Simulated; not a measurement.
Level of theory: DFT PBE, scalar-relativistic, plane waves, PAW. Cutoff 420 eV, Γ-centred meshes of about 0.25 Å⁻¹ or finer for metals and 0.3 Å⁻¹ for insulators (2π included), Gaussian smearing. Collinear spin where magnetic atoms keep a moment.

Temperature and zero-point effects are left out.

Two relaxed structures of Ti3BiO3:

A. (ferromagnetic moments up to 0.4 μB)

```xyz
7
Lattice="3.9581 0.0000 0.0000 0.0000 3.9581 0.0000 0.0000 0.0000 6.3325" Properties=species:S:1:pos:R:3 pbc="T T T"
Ti    1.9790    0.0000    0.0000
Ti    0.0000    1.9790    0.0000
Ti    0.0000    0.0000    3.1662
Bi    1.9790    1.9790    3.1662
O     0.0000    0.0000    1.1424
O     0.0000    0.0000    5.1901
O     1.9790    1.9790    0.0000
```

B. (no moments)

```xyz
7
Lattice="7.2605 0.0000 0.0000 -3.6303 6.2878 0.0000 0.0000 0.0000 2.8482" Properties=species:S:1:pos:R:3 pbc="T T T"
Ti    1.3020    4.9435    1.4241
Ti   -1.3020    4.9435    1.4241
Ti    0.0000    2.6885    1.4241
Bi    0.0000    0.0000    0.0000
O     0.0000    5.7066    0.0000
O    -1.3118    3.4345    0.0000
O     1.3118    3.4345    0.0000
```

Question: Which form is favoured at zero pressure, and by what margin per atom?

Answer: B is lower, by 124 meV/atom. A has space group P4/mmm (No. 123), 14.2 Å³/atom and no gap on its mesh; B has space group P-6m2 (No. 187), 18.6 Å³/atom and no gap. Counting O atoms around Bi and Ti (those within 1.25 times the shortest such distance or 1.15 times the sum of covalent radii; a plus sign parts nearer from farther groups; the shortest distance is added where it is long for a bond; a slash parts the counts of unlike sites), A has Ti 2/2+4, Bi 2+8 from 3.2 Å and B has Ti 4, Bi 6 from 3.7 Å. Their magnetic states differ too. The lower one is the more open, so pressure narrows the difference. Both come from trial cells of a structure search.

These runs have no spin–orbit coupling, which can matter for Bi. In P-6m2 an odd number of electrons in the primitive cell allows no gap without spin; a larger cell or a magnetic state could open one. The magnetic state reached may not be the lowest. Trial moments fell under 0.15 μB along the way in P-6m2; another start might hold them. With atoms moved at random, B came back. A had no clear such test and can be a saddle point. Some types were kept out of the candidates beforehand, so the set may lack a known form.

Wall-clock times, where recorded: PBE cell relaxation (3 runs, 7 atoms), 40 s to 2.6 min each on one thread; PBE phonon run, 5.2 min on 3 threads. They ran on Intel Xeon 6975P-C (Granite Rapids). Launch command of the longest: `dft run input.yaml --threads 3 --pin off --max-ram 7680MiB --backend cpu --events-out ev --progress --plain --runs-dir out`. The times give a sense of scale, and aren't a controlled comparison. The hosts were shared, and the program was a development build.
